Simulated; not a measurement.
Cu Kα1 powder pattern (kinematic, no thermal factors).
| 2θ (°) | relative intensity | assignment |
| --- | --- | --- |
| 18.24 | 1 | 1 0 0 |
| 25.91 | 13 | 1 1 0 |
| 31.87 | 100 | 1 1 1 |
| 36.97 | 14 | 2 0 0 |
| 41.52 | 17 | 2 1 0 |
| 45.69 | 12 | 2 1 1 |
| 53.27 | 52 | 2 2 0 |
| 56.79 | 6 | 3 0 0 |
| 60.16 | 1 | 3 1 0 |
| 63.43 | 34 | 3 1 1 |
| 66.61 | 3 | 2 2 2 |
| 72.75 | 7 | 3 2 1 |
| 78.70 | 7 | 4 0 0 |
| 81.62 | 7 | 3 2 2 |
| 84.52 | 7 | 4 1 1 |
| 87.41 | 11 | 3 3 1 |

The pattern is computed from a structure relaxed with the program, DFT PBE, scalar-relativistic, plane waves, PAW. No spin polarisation. Its elements are As, Ga, N.

Task: Give the structure.

Result: Ga4AsN3.
Space group P-43m (No. 215). a = 4.860 Å, b = 4.860 Å, c = 4.860 Å, α = 90.00°, β = 90.00°, γ = 90.00°
```csv
atom,site,symmetry,x,y,z
Ga,4e,.3m,0.2729,0.7271,0.2729
As,1a,-43m,0.0000,0.0000,0.0000
N,3c,-42.m,0.0000,0.5000,0.5000
```

A pattern alone doesn't exclude other cells with like lines; this is the one computed.

Another cell of Ga4AsN3 relaxed alike, in P-4m2, lies 63 meV/atom lower, so this cell isn't the stable form at this level.

The cell was found from a structure generator's guess, not taken from experiment.

Wall time of the runs with 8 atoms in the input, where recorded: PBE cell relaxation (2 runs), 89 s to 4.9 min each; PBE single point, 4.1 min. They ran on one thread of Arm Neoverse V1. The times give a sense of scale, and aren't a controlled comparison. The hosts were shared with other jobs. The program was a development build.
